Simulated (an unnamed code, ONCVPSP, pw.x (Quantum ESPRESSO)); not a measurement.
## pw.x on fcc Sc: one setting changed

Potential: optimised norm-conserving Vanderbilt (ONCV), ONCVPSP 4.0.1.1 (patched build), PBE; core [Ne], reference 3s2 3p6 3d1 4s1; waves: 3s+4s: rc 1.60 bohr, ncon 4, nbas 7, qcut 11.5 1/bohr, 2 projectors; 3p: rc 1.35 bohr, ncon 4, nbas 9, qcut 11 1/bohr, 2 projectors, debl 3.4 Ha; 3d: rc 1.35 bohr, ncon 4, nbas 9, qcut 14.5 1/bohr, local; local part: the d channel; core correction: none.

The reference run (k-mesh 12³, cutoffs 160/640 Ry, Fermi–Dirac 0.01 Ry, mixing_beta 0.4, conv_thr 1e-9, no spin) gives 0.04 GPa at 24.855 Å³/atom, where all-electron LAPW gives 0.01 GPa. This run, with its own iteration cap, changes k-mesh points per axis to 1, a wrong or extreme entry chosen on purpose.

```
&control
  calculation='scf', prefix='x', pseudo_dir='./', outdir='./tmp', tstress=.true., disk_io='none'
/
&system
  ibrav=0, nat=1, ntyp=1, ecutwfc=160, ecutrho=640, nbnd=13,
  occupations='smearing', smearing='fd', degauss=0.01
/
&electrons
  conv_thr=1e-09, mixing_beta=0.4, electron_maxstep=70
/
ATOMIC_SPECIES
Sc 1.0 Sc.UPF
CELL_PARAMETERS angstrom
  0.00000000 2.31629884 2.31629884
  2.31629884 0.00000000 2.31629884
  2.31629884 2.31629884 0.00000000
ATOMIC_POSITIONS crystal
Sc 0.0000 0.0000 0.0000
K_POINTS automatic
1 1 1 0 0 0
```

```bash
pw.x < Sc.scf.in > Sc.scf.out
```

Q: How does the run end?

A: It converges in 10 iterations; the free energy moves by -4.21 eV/atom and the pressure by +11.92 GPa. The result is not a property of the crystal.

```
Message from routine setup:
     using ibrav=0 with symmetry is DISCOURAGED, use correct ibrav instead
     lattice parameter (alat)  =       6.1903  a.u.
     unit-cell volume          =     167.7299 (a.u.)^3
     number of electrons       =        11.00
     number of Kohn-Sham states=           13
     kinetic-energy cutoff     =     160.0000  Ry
     charge density cutoff     =     640.0000  Ry
     scf convergence threshold =      1.0E-09
     Exchange-correlation= PBE
     number of k points=     1  Fermi-Dirac smearing, width (Ry)=  0.0100
     iteration #  1     ecut=   160.00 Ry     beta= 0.40
     total energy              =     -93.67295897 Ry
     estimated scf accuracy    <       0.79463188 Ry
     iteration #  2     ecut=   160.00 Ry     beta= 0.40
     total energy              =     -93.67951781 Ry
     estimated scf accuracy    <       0.09883465 Ry
     iteration #  3     ecut=   160.00 Ry     beta= 0.40
     total energy              =     -93.70300600 Ry
     estimated scf accuracy    <       0.00423074 Ry
     iteration #  4     ecut=   160.00 Ry     beta= 0.40
     total energy              =     -93.70292302 Ry
     estimated scf accuracy    <       0.00132941 Ry
     iteration #  5     ecut=   160.00 Ry     beta= 0.40
     total energy              =     -93.70310714 Ry
     estimated scf accuracy    <       0.00001393 Ry
     iteration #  6     ecut=   160.00 Ry     beta= 0.40
     total energy              =     -93.70311342 Ry
     estimated scf accuracy    <       0.00000618 Ry
     iteration #  7     ecut=   160.00 Ry     beta= 0.40
     total energy              =     -93.70311406 Ry
     estimated scf accuracy    <       0.00000024 Ry
     iteration #  8     ecut=   160.00 Ry     beta= 0.40
     total energy              =     -93.70311411 Ry
     estimated scf accuracy    <          2.3E-09 Ry
     iteration #  9     ecut=   160.00 Ry     beta= 0.40
     total energy              =     -93.70311411 Ry
     estimated scf accuracy    <          2.6E-09 Ry
     iteration # 10     ecut=   160.00 Ry     beta= 0.40
     the Fermi energy is    10.7870 ev
!    total energy              =     -93.70311411 Ry
     estimated scf accuracy    <          5.4E-11 Ry
     smearing contrib. (-TS)   =      -0.02703547 Ry
     The total energy is F=E-TS. E is the sum of the following terms:
     one-electron contribution =     -39.50724325 Ry
     hartree contribution      =      21.47790089 Ry
     xc contribution           =     -12.27608168 Ry
     ewald contribution        =     -63.37065460 Ry
     convergence has been achieved in  10 iterations
          total   stress  (Ry/bohr**3)                   (kbar)     P=      119.60
     Message from routine punch:
     Nothing written, as per user request (disk_io='none')
```

The run took about 4.1 s on one core of a shared host (Neoverse-N1, 64 threads, 124 GiB, load 51).

Quantum ESPRESSO was version 7.5.
